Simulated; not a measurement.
A trial cell of Zr2F, before relaxation:

```cif
data_structure
_symmetry_space_group_name_H-M 'P-3m1'
_symmetry_Int_Tables_number 164
_cell_length_a 3.2000
_cell_length_b 3.2000
_cell_length_c 5.0000
_cell_angle_alpha 90.000
_cell_angle_beta 90.000
_cell_angle_gamma 120.000
_cell_volume 44.34
loop_
_atom_site_label
_atom_site_type_symbol
_atom_site_symmetry_multiplicity
_atom_site_Wyckoff_symbol
_atom_site_fract_x
_atom_site_fract_y
_atom_site_fract_z
_atom_site_occupancy
Zr1 Zr 2 d 0.66667 0.33333 0.75000 1
F1 F 1 a 0.00000 0.00000 0.00000 1
```

All numbers below come from DFT PBE, scalar-relativistic, plane waves, PAW. Cutoff 420 eV, Gaussian smearing, Γ-centred meshes. Cell and atoms relax first on a coarse mesh, the cell is then made exact in the group found at 0.06 to 0.08 Å, and last on a converged mesh; the steps can't lower the symmetry of their start. No spin polarisation.

A guess keeps its type if space group and coordination stay and the shape of the cell changes little (axis ratios within about 15 %, angles within 6°); the volume may change.

**Question.** Does this structure survive the relaxation?

**Answer.** It keeps its type. The symmetry stays P-3m1 (No. 164). The end has the anti-cadmium iodide type. The volume per atom grows by 19.4 %, from 14.8 to 17.6 Å³. The shortest distance goes from 2.23 Å (Zr–F) to 2.45 Å (Zr–F). The ratio c/a of the conventional cell changes by a factor of 1.04. Counting neighbours within 15 % of an atom's shortest distance, the start has F 6, Zr 3 and the end F 6, Zr 3.

The last run used a 12×12×8 mesh (in the run's order of axes) for its 3-atom cell and Gaussian smearing of 0.10 eV. An odd number of electrons in the primitive cell allows no gap without spin; a larger cell or a magnetic state could open one. Symmetry constrained the relaxation, so the result can be a saddle point. Another cell of the same search, in I4/mmm, lies 171 meV/atom lower, so this cell isn't the stable form at this level.

Wall time of the runs with 3 atoms in the input, where recorded: PBE single point, 16 s; PBE cell relaxation (3 runs), 35 s to 4.9 min each. They ran on one thread of Intel Xeon at 2.5 GHz (Skylake/Cascade Lake). Launch command: `dft run input.yaml --threads 1 --pin off --max-ram 2560MiB --backend cpu --events-out ev --progress --plain --runs-dir out`. This isn't a like-for-like benchmark. The hosts were shared, so the times are rough. The program was a development build.
